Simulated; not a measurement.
Structure: Zn₂SeS as one 4-atom ordering (R3m) on the zincblende lattice, at its r2SCAN minimum. The symmetry is R3m (No. 160, trigonal); a = 3.908 Å, c = 19.162 Å in the conventional setting, 21.12 Å³ an atom. Around S lie 4 Zn at 2.33–2.37 Å; around Se lie 4 Zn at 2.42–2.45 Å; around Zn lie 3 S at 2.37 Å and 1 Se at 2.45 Å; around Zn lie 1 S at 2.33 Å and 3 Se at 2.42 Å.

```
S Se Zn
1.0
     1.95392    1.12810    6.38727
    -1.95392    1.12810    6.38727
     0.00000   -2.25619    6.38727
S Se Zn
1 1 2
Cartesian
  0.0000 0.0000 -0.0075
  0.0000 0.0000 9.5916
  0.0000 0.0000 12.0452
  0.0000 0.0000 2.3229
```

The questions ask for values computed with an electronic-structure code on this geometry. No magnetic order. The prototype was imposed, so other structures may be more stable.

Task: Is there a gap with PBE, and of what kind?

Result: With PBE the gap is 1.48 eV and direct, at Γ.

Task: How does the gap change from PBE to PBE+SOC (8×8×8)?

Result: The PBE+SOC gap is direct at Γ: 1.38 eV. The gap differs by -0.10 eV from PBE's.

Task: How does the gap change from PBE to r2SCAN (8×8×8)?

Result: The r2SCAN gap is direct at Γ: 2.04 eV. The gap differs by +0.56 eV from PBE's.

Task: What do these levels agree on?

Result: For gaps to 0.1 eV, spin-orbit coupling (up to 0.11 eV here) has to be included. Among these functionals the gap stays direct.

Only the levels marked +SOC include spin-orbit coupling.

Timing: 5 timed runs behind this (inputs of 4 atoms) took 6.2 to 32 s of wall time each (median 25 s), on 2 threads of Intel Xeon 6975P-C (Granite Rapids). For example: PBE band structure, 6.2 s; r2SCAN single point, 10 s; PBE relaxation, 25 s; r2SCAN relaxation, 32 s. Each time covers all that its run computed. The hosts were shared, so the times are rough. The program was a development build.
